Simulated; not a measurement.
# Trial structures of B2P5: starts and ends

These are results of DFT PBE, scalar-relativistic, plane waves, PAW, not measurements. All cells share a 420 eV cutoff and Γ-centred k meshes spaced about 0.3 Å⁻¹ or finer (0.25 for metals, 2π included). No spin polarisation in the final relaxations.

Each guess was relaxed in cell and atoms at zero pressure, within the symmetry of its start. Temperature and zero-point effects are left out. Coordination counts P atoms around B (those within 1.25 times the shortest such distance or 1.15 times the sum of covalent radii, 1.27 where that leaves under three; a slash parts the counts of unlike sites).

```json
{"guess": "1", "made from": "a cell proposed by chemical analogy", "start group": "P-42m", "V start (Å³/atom)": "15.7", "end group": "?", "V end (Å³/atom)": "?", "coordination at the end": "?", "gap on mesh (eV)": "?", "E over the lowest end (meV/atom)": "?"}
{"guess": "2", "made from": "a cell proposed by chemical analogy", "start group": "P-3m1", "V start (Å³/atom)": "15.3", "end group": "P-3m1", "V end (Å³/atom)": "15.0", "coordination at the end": "B 4", "gap on mesh (eV)": "0", "E over the lowest end (meV/atom)": "60"}
{"guess": "3", "made from": "a cell proposed by chemical analogy", "start group": "P-3m1", "V start (Å³/atom)": "15.3", "end group": "P-3m1", "V end (Å³/atom)": "15.8", "coordination at the end": "B 4", "gap on mesh (eV)": "0", "E over the lowest end (meV/atom)": "141"}
{"guess": "4", "made from": "a cell proposed by chemical analogy", "start group": "Pm", "V start (Å³/atom)": "15.3", "end group": "Pm", "V end (Å³/atom)": "17.4", "coordination at the end": "B 3/4", "gap on mesh (eV)": "0", "E over the lowest end (meV/atom)": "0"}
```

Guess 1 as it starts:

```
B P
1.0
     4.79000    0.00000    0.00000
     0.00000    4.79000    0.00000
     0.00000    0.00000    4.79000
B P
2 5
Direct
  0.50000 0.00000 0.50000
  0.00000 0.50000 0.50000
  0.00000 0.00000 0.00000
  0.75000 0.25000 0.75000
  0.25000 0.75000 0.75000
  0.75000 0.75000 0.25000
  0.25000 0.25000 0.25000
```

Question: Predict the end of this guess and its energy over the lowest end.

Answer: It ends in space group P-42m (No. 111), with a = 4.553 Å, c = 4.823 Å, 14.3 Å³/atom and no gap. It lies 138 meV/atom over the lowest end, above guess 2 and within the noise of guess 3. Counting P atoms around B, this end has B 4 and the lowest (guess 4) has B 3/4. This end holds P–P units of three or more atoms (shortest 2.24 Å); the lowest (guess 4) holds P–P nets (shortest 2.20 Å).

```
CELL_PARAMETERS angstrom
4.55263 0.00000 0.00000
0.00000 4.55263 0.00000
0.00000 0.00000 4.82321
ATOMIC_POSITIONS crystal
B 0.50000 0.00000 0.50000
B 0.00000 0.50000 0.50000
P 0.00000 0.00000 0.00000
P 0.71451 0.28549 0.73443
P 0.28549 0.71451 0.73443
P 0.71451 0.71451 0.26557
P 0.28549 0.28549 0.26557
```

Formation energies are uncorrected and refer to the elements' standard structures at the same level. The references include black phosphorus.

Question: Is the lowest end bound against the elements?

Answer: Yes: its formation energy is −0.10 eV/atom. Whether it is stable depends on the other phases of the system, which aren't compared here.

The k mesh leaves some 4 meV/atom of noise in the energy of each metallic cell. Weakly bound directions are ill-defined at this level, which has no dispersion term (Pm, P-3m1 at 15.0 Å³/atom, P-3m1 at 15.8 Å³/atom), and this can change margins and order among such cells. The zero gap of Pm may come from the functional, which often closes small gaps, or the cell may be a true semimetal. In P-42m an odd number of electrons in the primitive cell allows no gap without spin; a larger cell or a magnetic state could open one. A magnetic state wasn't ruled out in cells without spin, among them P-42m. The reference form of P is held partly by dispersion forces, which this level lacks. Cells relaxed within their symmetry can be saddle points. A lower structure may well exist outside this small set. Some types were kept out of the candidates beforehand, so the set may lack a known form.

The metallic P-42m end follows from electron counting. It is a zinc-blende-like framework with an empty site, in which one P bonds to four P and the others each bond to two B and one P. Filling all these bonds and the lone pairs on the three-bonded P takes one electron more per formula unit than B2P5 supplies, which leaves a hole at the top of the valence band. Pm probably eases this shortage through its three-coordinate B, which needs no extra electron for a fourth bond, while its P nets keep P near its usual valence.

Openness alone doesn't set the order: Pm is both the roomiest and the lowest, but among the other three ends energy doesn't follow volume. Against the elements, guess 2 remains bound, whereas guesses 1 and 3 lie further above Pm than its binding of 0.10 eV/atom and so are unbound. The harder test for Pm is decomposition into zinc-blende BP and phosphorus, which is probably favourable given the strong B–P bonding in BP.

Time and hardware: 8 of the runs behind this (PBE cell relaxation; inputs of 7 to 14 atoms) took 24 s to 4.2 min of wall time each (median 56 s), on 1 to 4 threads of Arm Neoverse V2. Launch command of the longest: `dft run input.yaml --threads 1 --pin off --max-ram 2560MiB --backend cpu --events-out ev --progress --plain --runs-dir out`. The hosts were shared, and the program was a development build.
